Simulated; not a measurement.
This is a relaxation of cell and atoms with a PAW code on Hf3TiO8 on the sites of polar orthorhombic HfO2 (relaxed group P1); the level of theory is PBE. It starts from a guessed cell.

```yaml
crystal:
  lattice:
    - [4.95357861, 0.0, 0.0]
    - [0.0, 4.98121441, 0.0]
    - [0.0, 0.0, 5.16608248]
  atoms:
    - { symbol: Hf, position: [0.26747918, 0.24144035, 0.033006] }
    - { symbol: Hf, position: [0.26747918, 0.74144035, 0.466994] }
    - { symbol: Hf, position: [0.73252082, 0.24144035, 0.533006] }
    - { symbol: Ti, position: [0.73252082, 0.74144035, 0.966994] }
    - { symbol: O, position: [0.0713546, 0.37926726, 0.36787255] }
    - { symbol: O, position: [0.0713546, 0.87926726, 0.13212745] }
    - { symbol: O, position: [0.46011695, 0.49229239, 0.73394852] }
    - { symbol: O, position: [0.46011695, 0.99229239, 0.76605148] }
    - { symbol: O, position: [0.53988305, 0.99229239, 0.26605148] }
    - { symbol: O, position: [0.53988305, 0.49229239, 0.23394852] }
    - { symbol: O, position: [0.9286454, 0.37926726, 0.86787255] }
    - { symbol: O, position: [0.9286454, 0.87926726, 0.63212745] }
kpoints:
  mp_grid: { grid: [6, 6, 6] }
hamiltonian:
  xc: pbe
scf:
  occupations: { method: fermi_dirac, width: 0.02 }
relax:
  f_tol: 0.005
  cell: {}
```

Of the 21 recorded frames of the trajectory, 13 are shown, each with fractional positions and then forces in eV/Å along x, y and z. The last, and any step after a large change of cell, is solved on a basis re-selected at its cell; pressure is positive in compression.

Step 1: energy 0.0 meV/atom from step 1, largest force component 1.876 eV/Å, pressure +8.63 GPa; a = 4.954 Å, b = 4.981 Å, c = 5.166 Å, α = 90.00°, β = 90.00°, γ = 90.00°
```
Hf 0.2675 0.2414 0.0330     0.247   0.362  -0.207
Hf 0.2675 0.7414 0.4670     0.297  -0.033   0.190
Hf 0.7325 0.2414 0.5330     0.007   0.258   0.088
Ti 0.7325 0.7414 0.9670     0.485   0.026  -0.250
O  0.0714 0.3793 0.3679     0.231  -0.117   0.109
O  0.0714 0.8793 0.1321    -1.876  -0.843  -0.961
O  0.4601 0.4923 0.7339     0.282   0.327   0.570
O  0.4601 0.9923 0.7661     0.573  -0.887   0.489
O  0.5399 0.9923 0.2661     0.376  -0.583  -0.648
O  0.5399 0.4923 0.2339     0.822   0.803  -0.847
O  0.9286 0.3793 0.8679    -0.667   1.080   0.354
O  0.9286 0.8793 0.6321    -0.776  -0.392   1.114
```

Step 2: energy -30.8 meV/atom from step 1, largest force component 0.598 eV/Å, pressure -2.23 GPa; a = 5.004 Å, b = 5.045 Å, c = 5.231 Å, α = 90.03°, β = 90.13°, γ = 90.35°
```
Hf 0.2670 0.2419 0.0310     0.111   0.167  -0.174
Hf 0.2662 0.7419 0.4657     0.108  -0.050   0.008
Hf 0.7331 0.2421 0.5346     0.006  -0.012   0.095
Ti 0.7306 0.7416 0.9636     0.539   0.054  -0.020
O  0.0775 0.3735 0.3717     0.203  -0.112   0.059
O  0.0560 0.8758 0.1277    -0.598  -0.308  -0.104
O  0.4634 0.4961 0.7356    -0.068  -0.206  -0.113
O  0.4647 0.9850 0.7714     0.079   0.044   0.041
O  0.5434 0.9879 0.2601    -0.341   0.179   0.180
O  0.5469 0.4985 0.2261     0.016   0.011  -0.098
O  0.9257 0.3917 0.8719    -0.003   0.179   0.019
O  0.9255 0.8761 0.6405    -0.051   0.056   0.106
```

Step 3: energy -35.1 meV/atom from step 1, largest force component 0.377 eV/Å, pressure -0.72 GPa; a = 4.992 Å, b = 5.030 Å, c = 5.227 Å, α = 90.04°, β = 90.19°, γ = 90.79°
```
Hf 0.2660 0.2420 0.0279     0.233   0.104  -0.037
Hf 0.2656 0.7406 0.4658     0.188   0.043   0.021
Hf 0.7351 0.2426 0.5346    -0.161  -0.074  -0.032
Ti 0.7305 0.7428 0.9626     0.377  -0.007   0.072
O  0.0861 0.3653 0.3754    -0.098   0.059  -0.064
O  0.0478 0.8748 0.1303    -0.294  -0.227  -0.095
O  0.4634 0.4937 0.7329    -0.069  -0.079  -0.044
O  0.4662 0.9845 0.7715    -0.008   0.000   0.064
O  0.5382 0.9911 0.2603    -0.277   0.037   0.229
O  0.5482 0.4993 0.2243     0.056   0.086  -0.111
O  0.9263 0.3979 0.8715     0.058  -0.025   0.059
O  0.9266 0.8775 0.6429    -0.005   0.084  -0.062
```

Step 4: energy -44.0 meV/atom from step 1, largest force component 0.365 eV/Å, pressure +0.63 GPa; a = 4.996 Å, b = 5.037 Å, c = 5.273 Å, α = 88.75°, β = 90.23°, γ = 90.68°
```
Hf 0.2785 0.2465 0.0261    -0.116  -0.162   0.365
Hf 0.2658 0.7373 0.4719    -0.091  -0.164  -0.137
Hf 0.7358 0.2406 0.5322     0.140  -0.167  -0.198
Ti 0.7519 0.7331 0.9586     0.033  -0.291  -0.092
O  0.0762 0.3758 0.3613    -0.093   0.046   0.019
O  0.0297 0.8785 0.1341     0.183   0.081  -0.201
O  0.4588 0.4763 0.7194     0.111   0.125   0.115
O  0.4748 0.9713 0.7936     0.101  -0.048   0.046
O  0.5135 0.0055 0.2875    -0.174   0.125   0.070
O  0.5480 0.5090 0.2142     0.051   0.122  -0.148
O  0.9331 0.3958 0.8637    -0.086   0.277   0.065
O  0.9338 0.8824 0.6374    -0.060   0.056   0.096
```

Step 5: energy -46.4 meV/atom from step 1, largest force component 0.538 eV/Å, pressure +1.03 GPa; a = 4.997 Å, b = 5.062 Å, c = 5.309 Å, α = 88.14°, β = 90.44°, γ = 90.94°
```
Hf 0.2833 0.2494 0.0269    -0.107  -0.538   0.373
Hf 0.2637 0.7320 0.4758    -0.225  -0.171  -0.196
Hf 0.7362 0.2386 0.5315     0.083  -0.308  -0.102
Ti 0.7664 0.7228 0.9537    -0.520  -0.061  -0.273
O  0.0682 0.3809 0.3530    -0.015   0.069   0.059
O  0.0276 0.8773 0.1291     0.314   0.416   0.159
O  0.4586 0.4674 0.7140     0.130   0.158   0.074
O  0.4807 0.9636 0.8089     0.173   0.108   0.043
O  0.4921 0.0165 0.3068     0.132   0.289  -0.029
O  0.5486 0.5164 0.2073    -0.097   0.023   0.056
O  0.9374 0.4017 0.8589     0.174  -0.129  -0.094
O  0.9373 0.8854 0.6342    -0.042   0.145  -0.069
```

Step 6: energy -52.4 meV/atom from step 1, largest force component 0.357 eV/Å, pressure -0.20 GPa; a = 5.029 Å, b = 5.068 Å, c = 5.341 Å, α = 87.20°, β = 90.21°, γ = 92.84°
```
Hf 0.2806 0.2356 0.0300    -0.112  -0.110  -0.084
Hf 0.2492 0.7109 0.4801    -0.220  -0.012   0.069
Hf 0.7368 0.2293 0.5320    -0.098  -0.106   0.357
Ti 0.7641 0.7155 0.9492     0.077   0.103  -0.096
O  0.0545 0.3851 0.3352     0.187   0.067   0.000
O  0.0147 0.8898 0.1329     0.083   0.030  -0.069
O  0.4728 0.4655 0.7117     0.137   0.079  -0.030
O  0.4991 0.9642 0.8270     0.080   0.090   0.089
O  0.4709 0.0196 0.3269     0.030   0.009  -0.060
O  0.5429 0.5179 0.2017    -0.044  -0.101  -0.021
O  0.9650 0.4193 0.8363    -0.129  -0.077   0.012
O  0.9494 0.8992 0.6371     0.009   0.027  -0.166
```

Step 15: energy -76.8 meV/atom from step 1, largest force component 0.034 eV/Å, pressure +0.25 GPa; a = 5.100 Å, b = 5.099 Å, c = 5.365 Å, α = 81.95°, β = 88.88°, γ = 91.72°
```
Hf 0.2896 0.2407 0.0384    -0.019   0.018  -0.023
Hf 0.2102 0.6785 0.4682    -0.013   0.000   0.003
Hf 0.7110 0.2311 0.5370     0.024  -0.023   0.034
Ti 0.7879 0.7137 0.9466    -0.015  -0.029  -0.028
O  0.0315 0.3767 0.3099    -0.003   0.009   0.026
O  0.0450 0.8792 0.1072     0.021   0.021   0.022
O  0.4798 0.4926 0.7151    -0.013  -0.013  -0.015
O  0.5546 0.0000 0.8809     0.001   0.022  -0.009
O  0.4395 0.0163 0.3735    -0.007   0.018   0.008
O  0.5378 0.5119 0.2051     0.002  -0.020  -0.007
O  0.9829 0.4196 0.8039     0.020  -0.002  -0.008
O  0.9302 0.8917 0.6142     0.001  -0.002  -0.004
```

Step 16: energy -76.7 meV/atom from step 1, largest force component 0.024 eV/Å, pressure -0.12 GPa; a = 5.101 Å, b = 5.113 Å, c = 5.366 Å, α = 81.72°, β = 88.82°, γ = 91.73°
```
Hf 0.2895 0.2411 0.0386    -0.004  -0.001  -0.003
Hf 0.2096 0.6783 0.4680     0.000  -0.001  -0.007
Hf 0.7107 0.2306 0.5373     0.001  -0.010   0.001
Ti 0.7884 0.7140 0.9463    -0.002  -0.008   0.024
O  0.0316 0.3770 0.3101    -0.001   0.005   0.009
O  0.0452 0.8795 0.1071     0.009   0.005   0.003
O  0.4797 0.4917 0.7141     0.002   0.008  -0.006
O  0.5555 0.0004 0.8820     0.002   0.000  -0.006
O  0.4387 0.0166 0.3746    -0.002  -0.003   0.001
O  0.5380 0.5112 0.2042    -0.002   0.000   0.002
O  0.9834 0.4201 0.8037    -0.001   0.001  -0.007
O  0.9298 0.8914 0.6140    -0.001   0.005  -0.010
```

Step 17: energy -76.8 meV/atom from step 1, largest force component 0.008 eV/Å, pressure +0.01 GPa; a = 5.104 Å, b = 5.105 Å, c = 5.367 Å, α = 81.76°, β = 88.80°, γ = 91.70°
```
Hf 0.2895 0.2411 0.0384     0.004  -0.002  -0.006
Hf 0.2097 0.6782 0.4681    -0.006   0.008   0.002
Hf 0.7107 0.2304 0.5372    -0.001  -0.004   0.007
Ti 0.7886 0.7136 0.9471     0.006  -0.002  -0.008
O  0.0312 0.3775 0.3098    -0.002  -0.007  -0.004
O  0.0457 0.8798 0.1070    -0.004  -0.004  -0.002
O  0.4795 0.4917 0.7139     0.006   0.002   0.007
O  0.5558 0.0003 0.8821     0.001   0.004  -0.001
O  0.4384 0.0167 0.3747     0.002   0.006  -0.004
O  0.5379 0.5114 0.2041    -0.003   0.001   0.003
O  0.9834 0.4200 0.8036     0.000  -0.003   0.002
O  0.9297 0.8913 0.6139    -0.004   0.002   0.005
```

Step 18: energy -76.8 meV/atom from step 1, largest force component 0.002 eV/Å, pressure -0.01 GPa; a = 5.104 Å, b = 5.105 Å, c = 5.367 Å, α = 81.76°, β = 88.81°, γ = 91.71°
```
Hf 0.2896 0.2411 0.0384     0.001   0.000   0.000
Hf 0.2096 0.6783 0.4680     0.001   0.001   0.000
Hf 0.7107 0.2305 0.5373    -0.001   0.000  -0.001
Ti 0.7886 0.7134 0.9469     0.002   0.000   0.001
O  0.0310 0.3773 0.3097     0.001  -0.002   0.000
O  0.0457 0.8796 0.1069    -0.002  -0.001  -0.002
O  0.4797 0.4920 0.7142    -0.001   0.001   0.000
O  0.5559 0.0005 0.8821     0.001  -0.001   0.000
O  0.4384 0.0168 0.3748    -0.001   0.001   0.001
O  0.5378 0.5115 0.2043     0.000   0.002   0.000
O  0.9835 0.4198 0.8035    -0.001   0.001   0.001
O  0.9296 0.8912 0.6139     0.000  -0.001   0.002
```

Step 19: energy -77.3 meV/atom from step 1, largest force component 0.002 eV/Å, pressure +0.01 GPa; a = 5.104 Å, b = 5.105 Å, c = 5.367 Å, α = 81.76°, β = 88.81°, γ = 91.71°
```
Hf 0.2896 0.2411 0.0384     0.000   0.001   0.000
Hf 0.2096 0.6783 0.4680     0.002   0.001   0.000
Hf 0.7107 0.2305 0.5373     0.000   0.000  -0.001
Ti 0.7886 0.7134 0.9469     0.002   0.000   0.001
O  0.0310 0.3773 0.3097     0.000  -0.002   0.000
O  0.0457 0.8796 0.1069    -0.002  -0.001  -0.002
O  0.4797 0.4920 0.7142     0.000   0.001  -0.001
O  0.5559 0.0005 0.8821     0.001  -0.002  -0.001
O  0.4384 0.0168 0.3748    -0.002   0.000   0.000
O  0.5378 0.5115 0.2043     0.000   0.002   0.000
O  0.9835 0.4198 0.8035    -0.001   0.001   0.000
O  0.9296 0.8912 0.6139     0.000  -0.001   0.002
```

Step 20: energy -77.3 meV/atom from step 1, largest force component 0.003 eV/Å, pressure +0.01 GPa; a = 5.105 Å, b = 5.107 Å, c = 5.367 Å, α = 81.65°, β = 88.78°, γ = 91.68°
```
Hf 0.2897 0.2411 0.0384     0.002   0.000  -0.002
Hf 0.2094 0.6781 0.4679     0.002   0.001   0.002
Hf 0.7105 0.2304 0.5373    -0.002   0.000   0.000
Ti 0.7890 0.7134 0.9471    -0.001  -0.003   0.001
O  0.0308 0.3776 0.3094    -0.001  -0.001   0.000
O  0.0460 0.8798 0.1068     0.000   0.001  -0.001
O  0.4796 0.4919 0.7141     0.001   0.000   0.000
O  0.5562 0.0004 0.8825     0.000   0.001   0.001
O  0.4381 0.0168 0.3752     0.000   0.000   0.000
O  0.5376 0.5114 0.2043     0.000   0.000  -0.001
O  0.9836 0.4199 0.8032     0.000  -0.001   0.000
O  0.9295 0.8912 0.6138     0.000   0.001  -0.001
```

Step 21: energy -77.3 meV/atom from step 1, largest force component 0.003 eV/Å, pressure +0.01 GPa; a = 5.105 Å, b = 5.107 Å, c = 5.367 Å, α = 81.65°, β = 88.78°, γ = 91.68°
```
Hf 0.2897 0.2411 0.0384     0.002   0.000  -0.002
Hf 0.2094 0.6781 0.4679     0.002   0.001   0.002
Hf 0.7105 0.2304 0.5373    -0.002   0.001   0.000
Ti 0.7890 0.7134 0.9471    -0.001  -0.003   0.001
O  0.0308 0.3776 0.3094    -0.001  -0.001   0.000
O  0.0460 0.8798 0.1068     0.000   0.001  -0.001
O  0.4796 0.4919 0.7141     0.001   0.000   0.000
O  0.5562 0.0004 0.8825     0.000   0.001   0.001
O  0.4381 0.0168 0.3752     0.000   0.000   0.000
O  0.5376 0.5114 0.2043     0.000   0.000  -0.001
O  0.9836 0.4199 0.8032     0.000  -0.001   0.000
O  0.9295 0.8912 0.6138     0.000   0.001  -0.001
```

In 18 steps the volume changed by +8.5 %; between the first SCF and the last, each on a basis chosen for its cell, the energy fell by 77.3 meV an atom. Final cell: space group P1 (No. 1), triclinic; conventional cell a = 5.105 Å, b = 5.107 Å, c = 5.367 Å, α = 98.3°, β = 91.2°, γ = 91.7°, 11.53 Å³ an atom. Hf has 7 O at 2.10–2.20 Å; Hf has 7 O at 2.03–2.42 Å; Hf has 7 O at 2.03–2.33 Å; Ti has 6 O at 1.84–2.39 Å; O has 3 Hf at 2.06–2.15 Å; O has 1 Ti at 1.84 Å and 2 Hf at 2.18–2.25 Å; O has 3 Hf at 2.08–2.20 Å and 1 Ti at 2.39 Å; O has 1 Ti at 1.91 Å and 2 Hf at 2.10–2.16 Å (further sites aren't listed).

Wall time 2.2 min on 1 × NVIDIA H100 80GB HBM3 with 2 threads of AMD EPYC 7R13 Processor (Zen 3), with other jobs on the host, load about 1.3 per core; peak host memory 1.3 GiB.

All values are calculated for a non-magnetic cell, which may be hypothetical.
